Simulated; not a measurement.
The alloy Cd(Se,Te) on the zincblende lattice, x the share of Te, all cells relaxed with r2SCAN in a PAW code. No spin polarisation and no zero-point or thermal terms; whether a cell exists isn't addressed.

End members: CdSe (x = 0) with 28.87 Å³ an atom and an HSE06 gap of 1.48 eV (Γ); CdTe (x = 1) with 35.29 Å³ and 1.53 eV (Γ). An ordered cell: Cd2TeSe (R3m, 4 atoms, x = 0.500).

Task: What volume does Vegard's law give at x = 0.500, and how far is the ordered cell from it?

Result: Lengths go as V^(1/3): 3.0677 and 3.2801 Å at the ends, so (1 − x) × 3.0677 + x × 3.2801 = 3.1739 Å and V = 31.97 Å³ an atom. The relaxed cell has 32.00 Å³, +0.1 % from Vegard's value.

Task: The HSE06 gap of that cell is 1.04 eV (Γ). What bowing does it imply?

Result: The straight line gives (1 − x) × 1.48 + x × 1.53 = 1.505 eV, so b = (1.505 − 1.04)/(x(1 − x)) = +0.465/0.2500 = 1.86 eV. It belongs to this ordering; a random alloy can bow more or less.

No spin-orbit coupling is included; it can move band edges with weight on the heavy atoms by tenths of an eV.

The meshes of the hybrids are coarse, so their gaps aren't converged to the digits shown.

Timing: 13 timed runs behind this (inputs of 2 to 4 atoms) took 2.5 s to 3.9 min of wall time each (median 17 s), on 2 to 4 threads of Arm Neoverse V1 or Arm Neoverse V2. The hosts were shared, so the times are rough. The program was a development build.
